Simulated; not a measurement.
This log comes from an electronic-structure code, run on an ordered 8-atom cell of Al3InSb4 on the zincblende lattice (R3m). It starts from the PBE minimum.

Starting structure:
```cif
data_structure
_symmetry_space_group_name_H-M 'P 1'
_symmetry_Int_Tables_number 1
_cell_length_a 14.8319
_cell_length_b 14.8319
_cell_length_c 14.8319
_cell_angle_alpha 17.342
_cell_angle_beta 17.342
_cell_angle_gamma 17.342
_cell_volume 252.97
loop_
_atom_site_label
_atom_site_type_symbol
_atom_site_fract_x
_atom_site_fract_y
_atom_site_fract_z
_atom_site_occupancy
Al1 Al 0.99786 0.99786 0.99786 1
Al2 Al 0.24996 0.24996 0.24996 1
Al3 Al 0.50190 0.50190 0.50190 1
In1 In 0.75045 0.75045 0.75045 1
Sb1 Sb 0.31153 0.31153 0.31153 1
Sb2 Sb 0.56351 0.56351 0.56351 1
Sb3 Sb 0.81570 0.81570 0.81570 1
Sb4 Sb 0.05908 0.05908 0.05908 1
```

Output, abridged:
```
Pseudopotential: Al, paw, valence charge 3, recommended cutoff 500 eV
Pseudopotential: In, paw, valence charge 13, recommended cutoff 500 eV
Pseudopotential: Sb, paw, valence charge 15, recommended cutoff 500 eV
Crystal: 8 atoms, lattice volume = 252.966 Å³
Basis set: ecut = 500 eV, 6467 PW (Γ), FFT grids on a1−a2, a2, −a2+a3
Bands: 50, of which v1, the nominal top of the filled ones, is band 41 counted from 1 (40 counted from 0)
Symmetry: 6 space group operations
Space group: R3m (ITA 160)
k-points: 32 of 216 (time reversal used)
preconditioner: auto → Resta (q_TF=auto, 2.261 Å⁻¹)  ε∞=3.2  [insulator: Δε(μ)=1.086 eV  σ=0.020 eV  ℏωp=15.1 eV]
relax step 1: F+E_penalty+E_count = -33231.51165968 eV  max|allowed force component| = 6.489e-2 eV/Å  Δτ_max = 0.0000 Å  P = -1.275 GPa  Ω = 252.966 Å³
relax step 2: F+E_penalty+E_count = -33231.50732490 eV  max|allowed force component| = 2.273e-1 eV/Å  Δτ_max = 0.0312 Å  P = +1.427 GPa  Ω = 240.476 Å³  (rejected)
relax step 3: F+E_penalty+E_count = -33231.53814972 eV  max|allowed force component| = 2.669e-2 eV/Å  Δτ_max = 0.0031 Å  P = -0.043 GPa  Ω = 246.759 Å³
relax step 4: F+E_penalty+E_count = -33231.53834811 eV  max|allowed force component| = 2.547e-3 eV/Å  Δτ_max = 0.0052 Å  P = -0.002 GPa  Ω = 246.595 Å³
relax step 5: F+E_penalty+E_count = -33231.53806622 eV  max|allowed force component| = 2.543e-3 eV/Å  Δτ_max = 0.0000 Å  P = -0.002 GPa  Ω = 246.595 Å³  (SCF on a basis re-selected at this cell)
SCF converged after 6 iterations
Free energy (F): -33231.538066 eV
Fermi energy:    6.925407 eV
--- Per-component energies (eV) ---
  E_band       = -945.355320
  E_kinetic    = 1135.932276
  E_local      = -9705.020382
  E_nonlocal   = 1854.065568
  E_hartree    = 4350.948154
  E_xc         = -817.362820
  E_vxc        = -606.217056
  E_paw        = -24019.015178
  E_vpaw       = -2364.360216
  E_vtau       = 38.348193
  E_ewald      = -6033.895056
  E_core_change = 2.809370
--- Forces (eV/Å), atoms counted from 1 ---
  atom   1  Al      0.00000      0.00000    -0.00201
  atom   2  Al      0.00000      0.00000    -0.00099
  atom   3  Al      0.00000      0.00000    -0.00126
  atom   4  In      0.00000      0.00000      0.00254
  atom   5  Sb      0.00000      0.00000      0.00217
  atom   6  Sb      0.00000      0.00000      0.00002
  atom   7  Sb      0.00000      0.00000      0.00126
  atom   8  Sb      0.00000      0.00000    -0.00173
--- Stress (GPa, compression-positive) ---
       -0.008694       0.000000       0.000000
        0.000000      -0.008694       0.000000
        0.000000       0.000000       0.010019
  P = ⅓ Tr σ = -0.0025 GPa (-0.025 kbar)
--- Relaxed structure (4 steps of the walk, 3 accepted, 1 SCFs on fresh bases) ---
  F+E_penalty+E_count = -33231.53806622 eV   max|allowed force component| = 2.543e-3 eV/Å
  cell:  # Å, volume = 246.5946 Å³
    - [2.217021, 1.279998, 14.482830]
    - [-2.217021, 1.279998, 14.482830]
    - [0.000000, -2.559995, 14.482830]
  atoms:
    - { symbol: Al, position: [0.997989, -0.002011, -0.002011] }
    - { symbol: Al, position: [0.249959, 0.249959, 0.249959] }
    - { symbol: Al, position: [0.501786, 0.501786, 0.501786] }
    - { symbol: In, position: [0.750457, 0.750457, 0.750457] }
    - { symbol: Sb, position: [0.311585, 0.311585, 0.311585] }
    - { symbol: Sb, position: [0.563452, 0.563452, 0.563452] }
    - { symbol: Sb, position: [0.815540, 0.815540, 0.815540] }
    - { symbol: Sb, position: [0.059233, 0.059233, 0.059233] }
```

Q: Reconstruct the input.

A:
```yaml
crystal:
  # lattice and atoms as above
kpoints:
  mp_grid: { grid: [6, 6, 6] }
hamiltonian:
  xc: r2scan
scf:
  occupations: { method: fermi_dirac, width: 0.02 }
relax:
  f_tol: 0.005
  cell: {}
```
The term E_vtau belongs to a meta-GGA, which reads the kinetic-energy density. The relax steps with a changing cell volume need the relax block with cell. The lines shown narrow the functional down without fixing it; this is the one that was run. Keys that only write grids to files are left aside. This is the file that was run, less any keys that only write grids; thresholds and some counts can't be read off the log exactly.

Run as `dft run input.yaml --threads 4 --pin off --max-ram 6451MiB --backend cpu --events-out ev --progress --plain --runs-dir out`.

Q: It ran on 4 threads of Intel(R) Xeon(R) 6975P-C (Granite Rapids), with other jobs on the host, load about 0.1 per core. About how long did it take, and what peak of host memory did it reach?

A: About 45 s, with a peak of 1.4 GiB.

The structure was generated, not taken from experiment, and needn't be the ground state; spin polarisation is off.
